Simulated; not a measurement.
Input

```yaml
crystal:
  lattice:
    - [-1.5020265709, 1.5020265709, 1.5020265709]
    - [1.5020265709, -1.5020265709, 1.5020265709]
    - [1.5020265709, 1.5020265709, -1.5020265709]
  atoms:
    - { symbol: Ru, position: [0.0, 0.0, 0.0], spin: 1.0 }
hamiltonian:
  xc: r2scan
  pseudopotentials:
    kind: paw
    paw:
      Ru: "pseudopotentials/Ru.paw"
basis:
  ecutwfc: 500
  fft_grid_basis: typed
kpoints:
  mp_grid: { grid: [15, 15, 15], shift: [0, 0, 0] }
magnetization:
  spin_polarized: true
scf:
  occupations: { method: fermi_dirac, width: 0.05 }
relax:
  max_steps: 60
  f_tol: 0.01
  cell: {}
```

Terminal output

```
Engine: dft, aarch64-unknown-linux-gnu
Pseudopotentials: kind: paw
Pseudopotential: Ru, paw, valence charge 16, recommended cutoff 500 eV (meta_gga) 
Functional definition: r2SCAN
  parameter k0 = 0.174
  parameter k1 = 0.065
  parameter a1 = 4.9479
  exchange = r2scan_x(k0 = k0, k1 = k1, a1 = a1)
  correlation = r2scan_c
Crystal: 1 atoms, lattice volume = 13.555 Å³
Basis set: ecut = 500 eV, 321 PW (Γ), exchange–correlation on 80×80×80 points (64 copies of the dense FFT grid, shifted against one another)
Bands: 13, of which v1, the nominal top of the filled ones, is band 8 counted from 1 (7 counted from 0)
Symmetry: 48 space group operations
Space group: Im-3m (ITA 229), of the structure as read, at distance tolerance 2.4e-5 Å
Magnetic group: BNS 229.140 (UNI 1642), of the structure as read, at distance tolerance 2.4e-5 Å
k-points: 120 of 3375
Non-local potential: Ru, projectors of the file, l = 0: 3, l = 1: 2, l = 2: 2, l = 3: 1
PAW form: soft (Blöchl's): semilocal exchange-correlation on the pseudo side does not see the compensation charge
PAW frozen core: Ru, regenerated for the run's functional (the file was generated under x = pbe(κ = 0.804, μ = 0.2195149727645171), c = pbe(β = 0.06672455060314922))
PAW one-centre angular grid: Ru, 590 points (default); XC on 160 Gauss nodes
Initial density: superposition of atomic densities (chi_scale 0.1, normalization cell)
Starting moments: Σ|m| = 1 μB on 1 of 1 site
Initial wavefunctions: pseudopotential atomic-orbital guess
Functional: x = r2scan, c = r2scan; τ floored in thin density (d = 2e-4 eV/Å³)
SCF iter   1: F=—  HF=-5890.858583 eV  |F-HF|=—  |Δ(HF+E_count)|=         —  Δρ=5.86e-2 (↑5.46e-2 ↓5.86e-2)  dr2=1.57e0  dr2_τ=1.33e-2  dr2_m=3.33e-2  M=0.779 μB ∫|m|=0.779 μB  β_m=1.00  ethr=3.10e-3  ⟨swp⟩=5.7  Hψ=17206  notcnv=0
Mixer restart at iter 1: flushing history
SCF iter   2: F=—  HF=-5890.113015 eV  |F-HF|=—  |Δ(HF+E_count)|=   7.46e-1  Δρ=2.66e-2 (↑1.50e-2 ↓2.66e-2)  dr2=1.84e-1  dr2_τ=7.95e-3  dr2_m=1.01e-2  M=0.815 μB ∫|m|=0.830 μB  β_m=1.00  ethr=3.10e-3  ⟨swp⟩=2.9  Hψ=7818  notcnv=0  defer=63  κ⁻¹=1.0e0(r=1)
SCF iter   3: F=—  HF=-5890.119049 eV  |F-HF|=—  |Δ(HF+E_count)|=         —  Δρ=1.81e-2 (↑1.52e-2 ↓1.81e-2)  dr2=1.31e-2  dr2_τ=3.14e-3  dr2_m=2.69e-2  M=1.039 μB ∫|m|=1.069 μB  β_m=1.00  ethr=1.15e-3  ⟨swp⟩=2.7  Hψ=5860  notcnv=0  defer=63
Mixer restart at iter 3: flushing history
...
SCF iter  12: F=—  HF=-5890.166218 eV  |F-HF|=—  |Δ(HF+E_count)|=  3.37e-10  Δρ=1.92e-7 (↑1.83e-7 ↓1.92e-7)  dr2=3.96e-13  dr2_τ=5.84e-13  dr2_m=4.14e-12  M=1.259 μB ∫|m|=1.324 μB  β_m=1.00  ethr=1.00e-12  ⟨swp⟩=2.1  Hψ=4634  notcnv=0  κ⁻¹=1.1e-7(r=8)
SCF iter  13: F=—  HF=-5890.166218 eV  |F-HF|=—  |Δ(HF+E_count)|=  1.46e-10  Δρ=4.72e-8 (↑3.18e-8 ↓4.72e-8)  dr2=1.79e-13  dr2_τ=3.64e-14  dr2_m=1.52e-13  M=1.259 μB ∫|m|=1.324 μB  β_m=1.00  ethr=1.00e-12  ⟨swp⟩=2.1  Hψ=4424  notcnv=0  κ⁻¹=2.2e-7(r=8)
SCF iter  14: F=-5890.166218 eV  HF=-5890.166218 eV  |F-HF|=1.82e-12  |Δ(HF+E_count)|=  9.09e-13  Δρ=3.32e-8 (↑3.32e-8 ↓1.90e-8)  dr2=5.28e-14  dr2_τ=9.90e-15  dr2_m=8.04e-14  M=1.259 μB ∫|m|=1.324 μB  ethr=1.00e-12  ⟨swp⟩=3.0  Hψ=11058  notcnv=0
SCF 6 converged in 14 iterations: F = -5890.166218 eV  dr2 = 5.28e-14
relax step   6: F+E_penalty+E_count = -5890.16621820 eV  Δ(F+E_penalty+E_count) = -7.389e-4 eV  max|allowed force component| = 0.000e0 eV/Å  Δτ_max = 0.0000 Å  P = +0.045 GPa  Ω = 14.400 Å³  stress off target by 4.49e-2 GPa  SCF on the basis re-selected at this cell (its energy is not comparable with the rows above)  (14 SCF iters)
basis re-selected at this cell: Δ(F+E_penalty+E_count) = -7.389e-4 eV, ΔP = +0.043 GPa vs the last step (what re-selecting the basis moved, of the pressure what is left beyond the Pulay correction that the steps carried, after the strain that the cell walked since its last selection, with what the two solves' SCF thresholds leave and, on support functions, any second-order correction that the steps lacked; it is no measure of the basis error at this ecutwfc). This SCF's stress stands 4.49e-2 GPa from its target on what of the cell is left free (relax.cell.stress_tol is 5.00e-2 GPa) and its largest allowed force component is 0.00e0 eV/Å (relax.f_tol is 1.00e-2 eV/Å): within both
SCF converged after 14 iterations
Stability not checked: this state was not tested for a lower state beside it, because the mixer in use, unlike msr1, does not test its closes by its own steps (another_mixer; see scf.mixing.algorithm and scf.lower_state_search)
Magnetization: 1.2586 μB (8.6293 up, 7.3707 down)
Absolute magnetization: 1.3236 μB (∫|ρ↑−ρ↓|, with the PAW one-centre terms)
Spin contamination: 0.0286 ħ² per cell (⟨S²⟩ above its minimum at these occupations)
Per-site moments (μB) at R_I (Å): [(1.256386393571902, 1.0950202156948317)]
Free energy (F): -5890.166218 eV
Harris-Foulkes:  -5890.166218 eV  (|F-HF|=1.82e-12)
Internal energy: -5890.158649 eV  (E = F + TS)
E sigma→0 (E₀):  -5890.162433 eV
Entropy (-TS):   -0.007570 eV (-7.570 meV/atom)
Fermi energy:    21.890718 eV
--- Per-component energies (eV) ---
  E_band       = -90.219876
  E_kinetic    = 513.434324
  E_local      = -1321.048767  (includes V_loc(G=0)·N_el)
  E_nonlocal   = 344.666697
  E_hartree    = 424.743456
  E_xc         = -183.655429
  E_vxc        = -266.022045  (∫ρ·V_xc dr)
  E_paw        = -3479.701811  (= ΣΔE_a)
  E_vpaw       = -229.493863  (= ΣTr[D̂ρ^β])
  E_aug_tail   = 0.000093  (compensation charges beyond the density's cutoff)
  E_vtau       = 18.756781  (kinetic-family band-sum trace: ∫τ·v_τ [+ j·A + Jᵃ·Aᵃ] dr)
  E_ewald      = -2188.286256
  E_core_change = -0.310956  (= ΣΔE_core)
  E_smearing   = -0.007570  (= −TS)
  E_closure    = 0.000000  (closes the sum)
  Σ components = -5890.166218   (vs F -5890.166218, Δ=0.00e0)
--- Forces (eV/Å), atoms counted from 1 ---
  atom   1  Ru    -0.00000000     0.00000000     0.00000000
  max |Σ_I F_I| component: 8.42e-32 eV/Å
--- Stress (GPa, compression-positive) ---
        0.044939       0.000000      -0.000000
        0.000000       0.044939       0.000000
        0.000000      -0.000000       0.044939
  P = ⅓ Tr σ = 0.0449 GPa (0.449 kbar)
--- Relaxed structure (5 steps of the walk, 5 accepted, 1 SCFs on fresh bases) ---
  F+E_penalty+E_count = -5890.16621820 eV   max|allowed force component| = 0.000e0 eV/Å   (the final SCF, on the basis selected at the relaxed cell)
  cell:  # Å, volume = 14.4003 Å³
    - [-1.5326308273927105, 1.5326308273927105, 1.5326308273927105]
    - [1.5326308273927105, -1.5326308273927105, 1.5326308273927105]
    - [1.5326308273927105, 1.5326308273927105, -1.5326308273927105]
  atoms:
    - { symbol: Ru, position: [0.0, 0.0, 0.0] }
```

A run of the r2SCAN relaxation behind this needed 23 s of wall time on 2 threads of Arm Neoverse V1, with a peak memory of 0.34 GiB. The command was `dft run input.yaml --threads 2 --pin off --max-ram 6144MiB --backend cpu --events-out ev --progress --plain --runs-dir out`. The host was shared, so the time is rough. The program was a development build.
